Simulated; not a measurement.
A crystal relaxed with r2SCAN in a plane-wave code has space group I-4m2 (No. 119) and a = 4.451 Å, c = 18.925 Å.

| atom | site | x | y | z |
| --- | --- | --- | --- | --- |
| Al | 4e | 0.5000 | 0.5000 | 0.3303 |
| Sb | 2d | 0.5000 | 0.0000 | 0.2500 |
| Sb | 4f | 0.0000 | 0.5000 | 0.0906 |
| Xx | 2b | 0.5000 | 0.5000 | 0.0000 |

The r2SCAN gap is direct at Γ: 1.24 eV. HSE06 gives a direct gap of 1.47 eV at Γ. PBE gives a direct gap of 0.75 eV at Γ. Meshes: r2SCAN 8×8×8, HSE06 6×6×6, PBE 8×8×8.

**Question.** Which element is Xx?
A. Ga
B. B
C. Tl
D. In

**Answer.** D. Xx is In: Al2InSb3, ordered on the zincblende lattice (I-4m2) with 6 atoms a cell. Around Al lie 4 Sb at 2.68–2.69 Å; around Sb lie 4 Al at 2.69 Å; around Sb lie 2 Al at 2.68 Å and 2 In at 2.81 Å; around In lie 4 Sb at 2.81 Å.

Values at 0 K without nuclear motion; spin polarisation is off, and the phase may be a hypothetical one.

Spin-orbit coupling is left out, which matters wherever the heavy atoms make up the band edges.

Time and hardware: 5 timed runs behind this (inputs of 6 atoms) took 18 s to 11 min of wall time each (median 49 s), on 4 threads of AMD EPYC 7R43 (Zen 3). For example: PBE band structure, 18 s; HSE06 single point, 11 min. This isn't a like-for-like benchmark. The hosts were shared with other jobs. The program was a development build.
